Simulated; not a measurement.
SnCl2 as a 2H monolayer was relaxed with 5 functionals, cell and atoms free, the symmetry of the start kept (meshes: PBE 12×12×1, r2SCAN 6×6×1, PBEsol 6×6×1, LDA 6×6×1, HSE06 6×6×1). Spin-unpolarised throughout. Whether this structure exists isn't addressed.

The HSE06 result:
```cif
data_structure
_symmetry_space_group_name_H-M 'P 1'
_symmetry_Int_Tables_number 1
_cell_length_a 4.0796
_cell_length_b 4.0796
_cell_length_c 29.9086
_cell_angle_alpha 90.000
_cell_angle_beta 90.000
_cell_angle_gamma 120.000
_cell_volume 431.09
loop_
_atom_site_label
_atom_site_type_symbol
_atom_site_fract_x
_atom_site_fract_y
_atom_site_fract_z
_atom_site_occupancy
Sn1 Sn 0.33333 0.66667 0.30092 1
Cl1 Cl 0.66667 0.33333 0.35683 1
Cl2 Cl 0.66667 0.33333 0.24501 1
```
Periodic in the plane only; c spans the vacuum.

The sheet's in-plane cell has a = 4.080 Å, b = 4.080 Å (γ = 120.0°), and its outermost atoms lie 3.34 Å apart along the normal. Around Sn lie 6 Cl at 2.89 Å; around Cl lie 3 Sn at 2.89 Å.

Problem. What lattice does LDA give?

Solution. a = 3.932 Å; the area differs by -7.1 % from HSE06's. Sn has 6 Cl at 2.83 Å; Cl has 3 Sn at 2.83 Å.

Problem. What lattice does PBEsol give?

Solution. a = 3.999 Å; the area differs by -3.9 % from HSE06's. Around Sn lie 6 Cl at 2.86 Å; around Cl lie 3 Sn at 2.86 Å.

Problem. Held at the r2SCAN cell, what mean stress do LDA and PBE find, and does its sign point to their own minimum?

Solution. Yes. LDA -1.45 N/m, and its relaxed area is -5.2 % from r2SCAN's; PBE +0.62 N/m, and its relaxed area is +2.8 % from r2SCAN's. Compression counts positive, so a positive stress asks for a larger cell.

Cost: 7 timed runs behind this (inputs of 3 atoms) needed 7.1 s to 2 min of wall time each (median 12 s), on 2 threads of AMD EPYC 7R13 (Zen 3), plus one NVIDIA H100 GPU for 5 of the runs. Of these: LDA single point, 7.1 s on 2 threads; PBE band structure, 11 s on 2 threads; LDA relaxation, 16 s on one NVIDIA H100 GPU, with 2 threads; HSE06 relaxation, 2 min on one NVIDIA H100 GPU, with 2 threads. This isn't a like-for-like benchmark. The hosts were shared, and the program was a development build.
